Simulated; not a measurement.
**Stability checks on a candidate for PrCl3**

The structure comes from a generated guess, relaxed at this level; another structure or a mixture of phases may lie lower.

Level of theory: DFT PBE, scalar-relativistic, plane waves, PAW, and for the lanthanide a 4f-in-core norm-conserving potential. Plane waves to 660 eV, a 4×4×4 mesh through Γ for the 4-atom cell and 0.02 eV Gaussian smearing; no spin polarisation.

```cif
data_structure
_symmetry_space_group_name_H-M 'Pm-3m'
_symmetry_Int_Tables_number 221
_cell_length_a 5.5429
_cell_length_b 5.5429
_cell_length_c 5.5429
_cell_angle_alpha 90.000
_cell_angle_beta 90.000
_cell_angle_gamma 90.000
_cell_volume 170.30
loop_
_atom_site_label
_atom_site_type_symbol
_atom_site_symmetry_multiplicity
_atom_site_Wyckoff_symbol
_atom_site_fract_x
_atom_site_fract_y
_atom_site_fract_z
_atom_site_occupancy
Pr1 Pr 1 a 0.00000 0.00000 0.00000 1
Cl1 Cl 3 d 0.00000 0.50000 0.00000 1
```

The zero of energy is the elements' standard structures at the same level (Cl₂ as a molecule); no fitted shifts are applied.

Q: These tests were run: energy against the elements; random kick, then relaxation without symmetry; phonons at Γ. What do they show?

A:

```csv
test,result
energy against the elements,−2.260 eV/atom
"random kick, then relaxation without symmetry",returns
phonons at Γ,lowest optical mode 39 cm⁻¹
```

It fails none of these tests. Other phases of the system weren't compared here, so this isn't yet thermodynamic stability. Phonons away from Γ weren't computed.

The end has P4mm (No. 99) at a tolerance of 0.01 Å; the cell shown is made exact in the group found at 0.02 Å. The kick test ran on a coarse mesh. The run for the phonons used a 4×4×4 k mesh.

The lanthanide is trivalent by construction, without f bands, f moments or other valences. The reference runs of the other elements, and any phases without the lanthanide, used 420 eV, which shifts energies against them by under 10 meV/atom. The lanthanide's reference is the lowest of its hcp, dhcp and fcc cells.

Wall time of the runs, where recorded: PBE single point (4 atoms), 18 s; PBE cell relaxation (2 runs, 4 atoms), 79 s to 2 min each; PBE phonon run, 8.6 min. They ran on one thread of Intel Xeon at 2.5 GHz (Skylake/Cascade Lake). Launch command: `dft run input.yaml --threads 1 --pin off --max-ram 2560MiB --backend cpu --events-out ev --progress --plain --runs-dir out`. This isn't a like-for-like benchmark. The hosts were shared, and the program was a development build.
